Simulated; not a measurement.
The computed numbers are results of r²SCAN, scalar-relativistic (no spin polarisation) in a plane-wave PAW code at 500 eV, Γ-centred 10×10×10 mesh, 0.05 eV Gaussian smearing; PAW files: the program's generated set soft_2.

A crystal of composition XSb, relaxed at this level of theory, gives this pattern between 10° and 80°.

Cu Kα1 powder pattern (kinematic, no thermal factors).
| 2θ (°) | relative intensity |
| --- | --- |
| 25.09 | 100 |
| 29.05 | 6 |
| 41.55 | 76 |
| 49.15 | 50 |
| 51.49 | 2 |
| 60.21 | 13 |
| 66.27 | 20 |
| 68.22 | 2 |
| 75.80 | 26 |

Which lattice and cell does the pattern come from?

Cubic, space group F-43m (No. 216), a = 6.143 Å, b = 6.143 Å, c = 6.143 Å, α = 90.00°, β = 90.00°, γ = 90.00°. The line positions fix the lattice at most, not the space group, and lines under 1 % of the strongest aren't listed; this is the group of the computed cell.

A compound XSb has these computed properties.

* Band gap: zero (metallic)
* Density of states at the Fermi level: 0.65 states/(eV·atom)
* Bader charges: X -0.60; Sb 0.60 e
* Formation energy from the elements (0 K, uncorrected): 0.16 eV/atom (unstable against the elements)
* Bulk modulus (Birch–Murnaghan): 69 GPa

Sites: X on 4a, Sb on 4d.

Which element is X?
A. Hg
B. Pt
C. Ir
D. Au

D. X is Au, so the compound is AuSb.

The start was a prototype's sites filled with these elements, not a measured cell.

Spin–orbit coupling, which matters for such heavy elements, is left out.

Cost: 6 of the runs behind this (r2SCAN single point; inputs of 2 atoms) took 12 to 67 s of wall time each (median 13 s), on 2 threads of Arm Neoverse N1. Launch command: `dft run input.yaml --threads 2 --pin off --max-ram 2662MiB --backend cpu --events-out ev --progress --plain --runs-dir out`. The hosts were shared, so the times are rough. The program was a development build.
